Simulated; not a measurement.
Computed with DFT PBE, scalar-relativistic, plane waves, PAW, and for the lanthanide a 4f-in-core norm-conserving potential. Settings: cutoff 690 eV, Γ-centred meshes spaced at most about 0.3 Å⁻¹, and about 0.25 Å⁻¹ or finer for metals (2π included), Gaussian smearing. No spin polarisation.

Each guess is relaxed in cell and atoms at zero pressure, on a coarse mesh first where it starts far from rest and then on a converged one. The steps can't lower the symmetry of the start, but it can rise. Energies are static (0 K, no zero-point motion).

Two unrelaxed guesses for Sm2B2Rh:

Guess 1.

```
CELL_PARAMETERS angstrom
4.24690 0.00000 0.00000
-2.12345 3.67793 0.00000
0.00000 0.00000 6.50731
ATOMIC_POSITIONS crystal
Sm 0.33333 0.66667 0.96770
Sm 0.66667 0.33333 0.96770
B 0.00000 0.00000 0.10265
B 0.00000 0.00000 0.65581
Rh 0.00000 0.00000 0.41909
```

Guess 2.

```
CELL_PARAMETERS angstrom
4.14045 0.00000 0.00000
0.00000 4.14045 0.00000
0.00000 0.00000 5.57725
ATOMIC_POSITIONS crystal
Sm 0.00000 0.50000 0.50000
Sm 0.50000 0.00000 0.50000
B 0.50000 0.50000 0.19907
B 0.50000 0.50000 0.80093
Rh 0.00000 0.00000 0.00000
```

**Question.** Where do they end, and which end is lower?

**Answer.** Guess 2 ends lower, by 0.87 eV/atom. Guess 1: P6mm at 20.3 Å³/atom → P6/mmm at 21.9 Å³/atom; Guess 2: P4/mmm at 19.1 Å³/atom → P4/mmm at 17.8 Å³/atom. Counting B atoms around Rh and Sm (those within 1.25 times the shortest such distance or 1.15 times the sum of covalent radii, 1.27 where that leaves under three; a plus sign parts nearer from farther groups; the shortest distance is added where it exceeds 1.18 times the sum of covalent radii), the end of guess 1 has Sm 6, Rh 2 and the end of guess 2 has Sm 4, Rh 8+8 from 3.8 Å. The end of guess 1 holds B–B pairs (shortest 1.56 Å); the end of guess 2 holds B–B chains (shortest 1.59 Å). End of guess 1. Conventional cell: a = 4.809 Å, c = 5.460 Å. Around Sm lie 3 Sm at 2.78 Å and 6 B at 2.88 Å; B has 1 B at 1.56 Å, 1 Rh at 1.95 Å and 6 Sm at 2.88 Å; Rh is surrounded by 2 B at 1.95 Å. End of guess 2. Conventional cell: a = 5.274 Å, c = 3.194 Å. Sm is surrounded by 4 B at 2.75 Å and 4 Rh at 3.08 Å; B is surrounded by 2 B at 1.59–1.60 Å and 4 Sm at 2.75 Å; Rh has 8 Sm at 3.08 Å and 2 Rh at 3.19 Å.

Ends held by symmetry can be saddle points. Neither end is the lowest form computed: that has space group P-3m1 (No. 164) and lies 44 meV/atom below the better end. Some structure types and database cells were kept out of the candidates from the start, so a known form may be missing.

The lanthanide is trivalent by construction, without f bands, f moments or other valences.
